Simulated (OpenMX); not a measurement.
SnGe:

```xyz
2
Lattice="0.0000 2.9011 2.9011 2.9011 0.0000 2.9011 2.9011 2.9011 0.0000" Properties=species:S:1:pos:R:3 pbc="T T T"
Sn    2.9011    2.9011    2.9011
Ge    0.0000    0.0000    0.0000
```

The cell was built by a generator and needn't be a form met in nature.

Base run:

- Program: OpenMX 3.8.5
- Functional: LDA
- Potentials or basis: OpenMX 2013 LDA set, Sn7.0-s3p2d2, Ge7.0-s3p2d2, grid cutoff 500 Ry
- k mesh: 7 × 7 × 7
- Occupations: fermi-dirac, width 0.05 eV
- Spin: no spin polarisation

Its results: pressure -3.1 GPa.

Problem. The run is repeated on the same cell with these changes: functional from LDA to PBE; potentials or basis from OpenMX 2013 LDA set, Sn7.0-s3p2d2, Ge7.0-s3p2d2, grid cutoff 500 Ry to OpenMX 2013 PBE set, Sn7.0-s3p2d2, Ge7.0-s3p2d2, grid cutoff 500 Ry. What comes out?

Solution. Pressure 1.4 GPa.

Caveats: the basis of atomic orbitals isn't converged, which shifts pressures, moduli and gaps.

Wall time of the runs with 2 atoms in the input: LDA band structure, 2.8 min; PBE band structure, 2.9 min. They ran on one thread of Intel Xeon Platinum 8488C (Sapphire Rapids). Launch command: `openmx SnGe.dat -nt 1 > SnGe.std`. Each time covers all that its run computed. The hosts were shared with other jobs.
